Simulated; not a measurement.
**Ru28O slab: relaxing the atoms and single point**

Method: DFT PBE, scalar-relativistic, plane waves, PAW.

## Step 1: The starting structure

The structure is trigonal, space group P3m1 (No. 156). Conventional cell: a = 5.412 Å, b = 5.412 Å, c = 30.246 Å, α = 90.00°, β = 90.00°, γ = 120.00°. Ru (site symmetry m) is surrounded by 9 Ru at 2.65 to 2.71 Å. Ru (site symmetry 3m) has 12 Ru at 2.65 to 2.71 Å as nearest neighbours. Ru (site symmetry m) is surrounded by 12 Ru at 2.65 to 2.71 Å. Ru (site symmetry m) has 1 O at 1.97 Å as nearest neighbours.

Coordinates:

```
Ru O
1.0
     5.41200    0.00000    0.00000
     2.70600    4.68693    0.00000
     0.00000    0.00000   30.24600
Ru O
28 1
Cartesian
  0.0000 0.0000 8.7000
  1.3530 0.7812 10.8410
  0.0000 0.0000 12.9820
  1.3530 0.7812 15.1230
  0.0000 0.0000 17.2640
  1.3530 0.7812 19.4050
  0.0000 0.0000 21.5460
  1.3530 2.3435 8.7000
  2.7060 3.1246 10.8410
  1.3530 2.3435 12.9820
  2.7060 3.1246 15.1230
  1.3530 2.3435 17.2640
  2.7060 3.1246 19.4050
  1.3530 2.3435 21.5460
  2.7060 0.0000 8.7000
  4.0590 0.7812 10.8410
  2.7060 0.0000 12.9820
  4.0590 0.7812 15.1230
  2.7060 0.0000 17.2640
  4.0590 0.7812 19.4050
  2.7060 0.0000 21.5460
  4.0590 2.3435 8.7000
  5.4120 3.1246 10.8410
  4.0590 2.3435 12.9820
  5.4120 3.1246 15.1230
  4.0590 2.3435 17.2640
  5.4120 3.1246 19.4050
  4.0590 2.3435 21.5460
  1.3530 0.7812 22.7460
```

## Step 2: Relaxing the atoms: Ru28O slab, no spin

input.yaml reads:

```yaml
crystal:
  lattice:
    - [5.412, 0.0, 0.0]
    - [2.706, 4.6869294853, 0.0]
    - [0.0, 0.0, 30.246]
  atoms:
    - { symbol: Ru, position: [0.0, 0.0, 0.287641341] }
    - { symbol: Ru, position: [0.1666666667, 0.1666666667, 0.3584275607] }
    - { symbol: Ru, position: [0.0, 0.0, 0.4292137803] }
    - { symbol: Ru, position: [0.1666666667, 0.1666666667, 0.5] }
    - { symbol: Ru, position: [0.0, 0.0, 0.5707862197] }
    - { symbol: Ru, position: [0.1666666667, 0.1666666667, 0.6415724393] }
    - { symbol: Ru, position: [0.0, 0.0, 0.712358659] }
    - { symbol: Ru, position: [0.0, 0.5, 0.287641341] }
    - { symbol: Ru, position: [0.1666666667, 0.6666666667, 0.3584275607] }
    - { symbol: Ru, position: [0.0, 0.5, 0.4292137803] }
    - { symbol: Ru, position: [0.1666666667, 0.6666666667, 0.5] }
    - { symbol: Ru, position: [0.0, 0.5, 0.5707862197] }
    - { symbol: Ru, position: [0.1666666667, 0.6666666667, 0.6415724393] }
    - { symbol: Ru, position: [0.0, 0.5, 0.712358659] }
    - { symbol: Ru, position: [0.5, 0.0, 0.287641341] }
    - { symbol: Ru, position: [0.6666666667, 0.1666666667, 0.3584275607] }
    - { symbol: Ru, position: [0.5, 0.0, 0.4292137803] }
    - { symbol: Ru, position: [0.6666666667, 0.1666666667, 0.5] }
    - { symbol: Ru, position: [0.5, 0.0, 0.5707862197] }
    - { symbol: Ru, position: [0.6666666667, 0.1666666667, 0.6415724393] }
    - { symbol: Ru, position: [0.5, 0.0, 0.712358659] }
    - { symbol: Ru, position: [0.5, 0.5, 0.287641341] }
    - { symbol: Ru, position: [0.6666666667, 0.6666666667, 0.3584275607] }
    - { symbol: Ru, position: [0.5, 0.5, 0.4292137803] }
    - { symbol: Ru, position: [0.6666666667, 0.6666666667, 0.5] }
    - { symbol: Ru, position: [0.5, 0.5, 0.5707862197] }
    - { symbol: Ru, position: [0.6666666667, 0.6666666667, 0.6415724393] }
    - { symbol: Ru, position: [0.5, 0.5, 0.712358659] }
    - { symbol: O, position: [0.1666666667, 0.1666666667, 0.7520333267] }
scf:
  occupations: { method: gaussian, width: 0.1 }
  n_extra_bands: 87
output:
  forces: true
  stress: false
  efg: {}
  dos:
    e_range: [-76, 7]
    de: 0.05
    method: { smearing: { sigma: 0.1, scheme: gaussian } }
    projected:
      site_lists:
        s6: [6]
        s13: [13]
        s20: [20]
        s27: [27]
        s5: [5]
        s12: [12]
        s19: [19]
        s26: [26]
        s3: [3]
        s10: [10]
        s17: [17]
        s24: [24]
  write_density: true
  write_potential: true
  elf: true
  volumetric_format: npy
hamiltonian:
  xc: pbe
efield:
  axis: 3
  dipole_correction: true
kpoints:
  mp_grid: { grid: [8, 8, 1] }
relax:
  f_tol: 0.01
```

Command:

```bash
dft run input.yaml --threads 8 --pin off --max-ram 20480MiB --backend cpu --events-out ev --progress --plain --runs-dir out
```

What time and memory should one allow on 8 threads of Arm Neoverse V1, shared host?

About 6.7 min, with a peak of 9.8 GiB.
